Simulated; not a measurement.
## Notes on SrGaSnH

```
H Sn Ga Sr
1.0
     2.27251    3.93610    0.00000
    -2.27251    3.93610    0.00000
     0.00000    0.00000    5.14896
H Sn Ga Sr
1 1 1 1
Cartesian
  0.0002 5.2480 4.9636
  -0.0002 2.6242 2.2990
  0.0002 5.2480 3.1738
  0.0000 0.0000 0.0000
```

Level: PBE, no spin polarisation; 420 eV; 7×7×5 Γ-centred mesh; fermi-dirac occupations (width 0.0254 eV); the program, fixed geometry.

Problem. Which atom feels the largest force, and which way?

Solution. The largest is on Sn2: 0.40 eV/Å, components (0.00, 0.00, 0.40). It makes 72° with the line to a nearest neighbour, Ga3 at 2.77 Å.

Problem. How is the charge shared?

Solution. Bader charges in e: Sr +1.37, Ga -0.11, Sn -0.70, H -0.56. In the mean Sr gives up most and Sn takes most.

Problem. What do density and ELF say about some of the short contacts?

Solution. H–Ga at 1.79 Å: least valence density 0.50 e/Å³ and ELF 0.45 there. Sr–H at 2.63 Å: least valence density 0.11 e/Å³ and ELF 0.08 there, a closed-shell (ionic or weak) contact. Sn–Ga at 2.77 Å: least valence density 0.31 e/Å³ and ELF 0.62 there. Both are smooth PAW fields, read partly inside the augmentation spheres.

Problem. Metal or insulator? Give the gap.

Solution. The gap is 0.26 eV, direct at the points sampled. A semilocal functional usually gives too small a gap.

Problem. Is it stable against the elements?

Solution. -0.44 eV an atom against the elements' usual phases (free molecules for gases, crystals otherwise, with no correction for O₂ or N₂), so it is bound against them; other compounds may still compete. Relaxing would lower it.

Problem. Is the cell too large or too small?

Solution. The pressure is -1.4 GPa (compression positive), so with the atoms held at these fractions the cell would first shrink.

Origin: a known structure type with other elements, at an estimated volume, so it need not be a known compound. Caveats: no spin-orbit coupling, which can shift this gap by tenths of an eV; the mesh misses a band edge that the path finds.

The run behind this (4 atoms in its input) needed 41 s of wall time on one thread (processor not recorded). The program was a development build.
